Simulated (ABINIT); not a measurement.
## NbSi in ABINIT: convergence with tolvrs

NbSi:

```
Nb Si
1.0
     3.15644    0.00000    0.00000
     0.00000    3.15644    0.00000
     0.00000    0.00000    3.15644
Nb Si
1 1
Direct
  0.99188 0.99589 0.98416
  0.49287 0.51324 0.48712
```

The cell was built by a generator and needn't be a form met in nature.

The cell isn't the ideal one: atoms moved at random, drawn with an rms of 0.05 Å.

- Program: ABINIT 10.8.3 (patched build)
- Task: single point
- Functional: PBE
- Potentials or basis: JTH PAW PBE v2.0
- Cutoff: 435 eV
- k mesh: 8 × 8 × 8
- Occupations: cold (ABINIT), width 0.05 eV
- Spin: no spin polarisation

These are the settings of the first run; the series varies tolvrs, with any setting tied to it.

Hardware: 1 thread of Arm Neoverse V2, with other jobs on the host.

Question: The values tried are 0.01, 0.001, 0.0001, 1e-05, 1e-06, 1e-08, 1e-10, 1e-13, loosest first. From which on does the pressure stay within 0.1 GPa of the tightest run that finished?

Answer: From 1e-05 on.

| tolvrs | energy less the tightest run (meV/atom) | pressure (GPa) | largest force (eV/Å) | SCF cycles | CPU time (s) | peak memory (GiB) |
| --- | --- | --- | --- | --- | --- | --- |
| 0.01 | 1.46 | 3.70 | 0.296 | 4 | 27 | 0.16 |
| 0.001 | 0.55 | -1.24 | 0.297 | 5 | 31 | 0.16 |
| 0.0001 | 0.20 | 0.39 | 0.297 | 6 | 36 | 0.16 |
| 1e-05 | 0.04 | -0.41 | 0.298 | 8 | 44 | 0.16 |
| 1e-06 | 0.02 | -0.39 | 0.298 | 9 | 49 | 0.16 |
| 1e-08 | 0.00 | -0.35 | 0.298 | 12 | 62 | 0.16 |
| 1e-10 | 0.00 | -0.36 | 0.298 | 26 | 120 | 0.16 |
| 1e-13 | 0.00 | -0.36 | 0.298 | 33 | 160 | 0.16 |

Against the tightest run, the energy stays within 1 meV/atom from 0.001 on; the largest force stays within 0.005 eV/Å from 0.01 on. The tightest run that finished is the yardstick and may itself not be fully converged.
